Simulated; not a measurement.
A free-standing honeycomb monolayer of GaAs, relaxed with r2SCAN: 8 runs in a plane-wave code, each a construction of maximally localised Wannier functions. In-plane lattice: a = 3.994 Å, b = 3.994 Å, γ = 120.0°; thickness between the outer nuclei 0.52 Å. Ga is surrounded by 3 As at 2.36 Å; As is surrounded by 3 Ga at 2.36 Å. (Calculated; non-magnetic; the phase may be known or hypothetical.)

```
CELL_PARAMETERS angstrom
3.99393 0.00000 0.00000
-1.99697 3.45885 0.00000
0.00000 0.00000 24.60000
ATOMIC_POSITIONS crystal
Ga 0.33333 0.66667 0.32285
As 0.66667 0.33333 0.34382
```
The sheet repeats along a and b alone.

Windows count from the top of the filled bands; a dash means that no such window was set (without an outer window there is no disentanglement). Rows marked drawn have settings drawn at random (some not listed).

| functional | SCF mesh | trial orbitals | functions | mesh | window (eV) | frozen (eV) | settings | Ω total (Å²) | Ω invariant (Å²) | largest spread (Å²) | least projectability | interpolation miss of the model's filled bands (eV, to the nearest computed level) |
| --- | --- | --- | --- | --- | --- | --- | --- | --- | --- | --- | --- | --- |
| PBE | 6×6×1 | As s, As p | 4 | 6×6×1 | – | – | chosen | 8.90 | 7.94 | 2.77 | 0.68 | 0.140 |
| PBE | 6×6×1 | As p | 3 | 6×6×1 | – | – | chosen | 9.93 | 9.45 | 3.31 | 0.58 | 0.150 |
| r2SCAN | 6×6×1 | As s, As p | 4 | 6×6×1 | – | – | chosen | 8.65 | 7.71 | 2.69 | 0.70 | 0.119 |
| r2SCAN | 6×6×1 | As p | 3 | 6×6×1 | – | – | chosen | 9.67 | 9.23 | 3.22 | 0.59 | 0.129 |
| PBE+SOC | 6×6×1 | As s, As p | 8 | 6×6×1 | – | – | chosen | 17.81 | 15.88 | 2.76 | 0.67 | – |
| PBE+SOC | 6×6×1 | As p | 6 | 6×6×1 | – | – | chosen | 19.87 | 18.89 | 3.31 | 0.57 | – |
| PBE | 6×6×1 | As p | 3 | 5×5×1 | – | – | drawn | 9.48 | 9.00 | 3.16 | 0.58 | 0.244 |
| PBE | 6×6×1 | As s, As p | 4 | 6×6×1 | -12.0 to +16.2 | – | drawn | 5.09 | 4.00 | 1.33 | 0.85 | 1.128 |

Only the levels marked +SOC include spin-orbit coupling.

Timing: 8 timed runs behind this (inputs of 2 atoms) took 4.4 to 25 s of wall time each (median 11 s), on 4 threads of Arm Neoverse V1. Launch command: `dft run input.yaml --threads 4 --pin off --max-ram 5529MiB --backend cpu --events-out ev --progress --plain --runs-dir out`. The hosts were shared, so the times are rough. The program was a development build.
